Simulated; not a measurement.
# YbSb (CsCl-type structure)

Level of theory: DFT, PBE+U (U_eff = 6 eV on Yb 4f), scalar-relativistic, collinear spin; plane waves to 420 eV with PAW datasets, Γ-centred 8×8×8 mesh, 0.05 eV Gaussian smearing; PAW files: the program's generated set soft_2.

```cif
data_structure
_symmetry_space_group_name_H-M 'Pm-3m'
_symmetry_Int_Tables_number 221
_cell_length_a 3.8711
_cell_length_b 3.8711
_cell_length_c 3.8711
_cell_angle_alpha 90.000
_cell_angle_beta 90.000
_cell_angle_gamma 90.000
_cell_volume 58.01
loop_
_atom_site_label
_atom_site_type_symbol
_atom_site_symmetry_multiplicity
_atom_site_Wyckoff_symbol
_atom_site_fract_x
_atom_site_fract_y
_atom_site_fract_z
_atom_site_occupancy
Yb1 Yb 1 a 0.00000 0.00000 0.00000 1
Sb1 Sb 1 b 0.50000 0.50000 0.50000 1
```

The cell came from substitution into a structure type; no database entry of this phase was matched, which doesn't show that none exists.

Magnetic state: non-magnetic, site spin moments none.

The cell above was scaled in volume, its shape and atoms being fixed by the lattice's symmetry. Energies are counted from the cell above.

Cell and atoms are those of this level's equilibrium.

| V (Å³/atom) | ΔE (meV/atom) | P from the stress (GPa) |
| --- | --- | --- |
| 27.409 | 12.60 | 2.68 |
| 27.844 | 6.47 | 1.87 |
| 28.424 | 1.56 | 0.89 |
| 29.004 | 0.00 | 0.00 |
| 29.584 | 1.48 | -0.79 |
| 30.164 | 5.68 | -1.51 |
| 31.034 | 16.54 | -2.47 |
| 31.905 | 32.19 | -3.29 |

Task: Do the energies and the pressures agree? Compare −ΔE/ΔV between neighbouring points (1 meV/Å³ = 0.1602 GPa) with the mean of their pressures.

Result: 
```tsv
interval (Å³/atom)	−ΔE/ΔV (GPa)	mean P (GPa)
27.41 to 27.84	2.3	2.3
27.84 to 28.42	1.4	1.4
28.42 to 29.00	0.4	0.4
29.00 to 29.58	-0.4	-0.4
29.58 to 30.16	-1.2	-1.2
30.16 to 31.03	-2.0	-2.0
31.03 to 31.90	-2.9	-2.9
```
They differ by 0.02 GPa at most.

Task: What do the two routes give for V0, B0 and B0′?

Result: A third-order Birch–Murnaghan fit of the energies: V0 = 29.00 Å³/atom, B0 = 42 GPa, B0′ = 4.1. A polynomial of P in ln V, with B = −dP/d ln V at P = 0: V0 = 29.01 Å³/atom, B0 = 42 GPa, B0′ = 4.2.

B0·V0 = 41.8 GPa × 29.00 Å³ = 7.57 eV/atom sets the scale: near the minimum ΔE ≈ ½ B0 V0 x², with x = V/V0 − 1, and a pressure of 0.4 GPa squeezes the volume by about 1 %. At the ends of the curve: x = −5.5 % predicts 11.4 meV/atom and the run gives 12.6; x = +10.0 % predicts 37.9 meV/atom and the run gives 32.2. The lopsidedness is anharmonic: atoms resist being pushed together more than being pulled apart.

No spin–orbit coupling, a notable omission for heavy elements. The run wasn't fully tested for a lower electronic state. The run holds 1.0 f electrons more on Yb than the trivalent ion has, so it is divalent here. In such compounds it is trivalent as a rule, so this state is likely an artefact, and the extra f charge swells the ion. The run is a metal.

Time and hardware: 8 of the runs behind this (inputs of 2 atoms) took 3.2 to 9.4 s of wall time each (median 3.4 s), on 2 threads of Intel Xeon 6975P-C (Granite Rapids). Launch command: `dft run input.yaml --threads 2 --pin off --max-ram 2662MiB --backend cpu --events-out ev --progress --plain --runs-dir out`. The hosts were shared, and the program was a development build.
